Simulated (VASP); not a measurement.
Hf2O3: relaxation of cell and atoms with PBE

Crystal: Hf2O3.

```
Hf O
1.0
     5.11800    0.00000    0.00000
     0.00000    5.18570    0.00000
    -0.85866    0.00000    5.21387
Hf O
4 6
Direct
  0.27550 0.03970 0.20800
  0.72450 0.53970 0.29200
  0.72450 0.96030 0.79200
  0.27550 0.46030 0.70800
  0.55130 0.25810 0.01990
  0.55130 0.24190 0.51990
  0.07420 0.33160 0.34670
  0.92580 0.83160 0.15330
  0.92580 0.66840 0.65330
  0.07420 0.16840 0.84670
```

The cell was built by a generator and needn't be a form met in nature.

```
Program                : VASP 6.6.1
Task                   : relaxation of cell and atoms
Functional             : PBE
Potentials or basis    : VASP PAW PBE potentials, release 64 (Hf_pv, O)
Cutoff                 : 600 eV
k mesh                 : 4 × 4 × 4
Occupations            : gaussian, width 0.05 eV
Spin                   : no spin polarisation
Further INCAR settings : ALGO = Normal; EDIFF = 1e-07; IBRION = 2; EDIFFG = -0.01; NSW = 60; ISIF = 3
```

- Relaxed volume: 13.79 Å³/atom
- Relaxed cell: a = 5.195 Å, b = 5.003 Å, c = 5.402 Å, α = 90.00°, β = 100.80°, γ = 90.00°
- Space group after relaxing (to 0.05 Å): Pc (No. 7)
- Energy gained by relaxing: 15.5 meV/atom
- Ionic steps: 49
- Pressure after relaxing: 0.0 GPa
- Largest force after relaxing: 0.008 eV/Å
- Band gap on the k mesh: 0.25 eV, indirect (least direct gap 0.50 eV)

Forces on the atoms (eV/Å):
```
Hf   0.002  0.003 -0.002
Hf  -0.003  0.001  0.007
Hf  -0.003 -0.001  0.007
Hf   0.002 -0.003 -0.002
O   -0.001  0.000  0.000
O   -0.001  0.000  0.000
O    0.004  0.004  0.000
O   -0.002  0.005 -0.005
O   -0.002 -0.005 -0.005
O    0.004 -0.004  0.000
```

The path:
```
step  energy change (eV)  largest force (eV/Å)  pressure (GPa)  volume (Å³)
   1              0.0000                0.4211           -1.35       138.38
   3             -0.0313                0.3157            1.67       136.64
   5             -0.0560                0.3023           -0.02       137.88
   7             -0.0627                0.1305            0.05       138.17
   9             -0.0679                0.1326           -0.12       138.56
  11             -0.0736                0.1330           -0.05       138.51
  13             -0.0850                0.1398            0.75       138.11
  15             -0.0874                0.2343            1.24       137.83
  17             -0.0917                0.2246            0.95       138.01
  19             -0.1017                0.2857           -0.47       138.79
  21             -0.1208                0.2171           -0.66       138.86
  23             -0.1393                0.2053            0.20       137.97
  25             -0.1456                0.1551            0.09       137.88
  27             -0.1510                0.1022            0.10       137.69
  29             -0.1541                0.0438            0.06       137.67
  31             -0.1545                0.0280            0.00       137.72
  33             -0.1547                0.0211           -0.04       137.76
  35             -0.1549                0.0221            0.01       137.74
  37             -0.1550                0.0169            0.01       137.77
  39             -0.1551                0.0244           -0.05       137.85
  41             -0.1551                0.0339            0.03       137.90
  43             -0.1552                0.0164           -0.01       137.89
  45             -0.1553                0.0160           -0.01       137.88
  47             -0.1554                0.0101            0.01       137.88
  49             -0.1554                0.0078           -0.01       137.89
```

Final structure:
```yaml
crystal:
  lattice:
    - [5.19412, 0.00000, -0.06913]
    - [0.00000, 5.00274, 0.00000]
    - [-0.94117, 0.00000, 5.31909]
  atoms:
    - { symbol: Hf, position: [0.27441, 0.04634, 0.20757] }
    - { symbol: Hf, position: [0.73288, 0.54200, 0.28601] }
    - { symbol: Hf, position: [0.73288, 0.95800, 0.78601] }
    - { symbol: Hf, position: [0.27441, 0.45366, 0.70757] }
    - { symbol: O, position: [0.54258, 0.25671, 0.02098] }
    - { symbol: O, position: [0.54258, 0.24329, 0.52098] }
    - { symbol: O, position: [0.05093, 0.28485, 0.38583] }
    - { symbol: O, position: [0.95049, 0.79166, 0.11951] }
    - { symbol: O, position: [0.95049, 0.70834, 0.61951] }
    - { symbol: O, position: [0.05093, 0.21515, 0.88583] }
```

Levels at points of the mesh, in eV from the valence-band top:
```tsv
k point	band 35	band 36	band 37	band 38	band 39	band 40	band 41	band 42
(0.00, 0.00, 0.00)	-4.23	-3.53	-2.55	-0.65	0.56	1.31	1.70	1.94
(0.50, 0.00, 0.00)	-3.96	-3.69	-1.47	-0.73	0.37	0.47	1.22	1.49
(0.00, 0.50, 0.00)	-4.10	-3.75	-1.39	0.00	0.50	1.21	1.42	1.92
(0.50, 0.50, 0.00)	-3.98	-3.92	-1.21	-0.51	0.46	0.53	1.20	2.07
(0.00, 0.00, 0.50)	-4.12	-4.12	-1.45	-1.45	0.92	0.92	1.78	1.78
(0.50, 0.00, 0.50)	-4.34	-4.34	-1.24	-1.24	0.39	0.39	1.37	1.37
(0.00, 0.50, 0.50)	-4.32	-4.32	-0.99	-0.99	1.01	1.01	1.85	1.85
(0.50, 0.50, 0.50)	-4.35	-4.35	-1.03	-1.03	0.98	0.98	1.61	1.61
```

Wall time 79 min on 1 thread of Intel(R) Xeon(R) Platinum 8375C CPU @ 2.90GHz (Ice Lake), with other jobs on the host, peak memory 0.4 GiB.

Caveat: spin-orbit coupling is left out, which moves the levels of the heavy elements. A k mesh can miss the band edges.
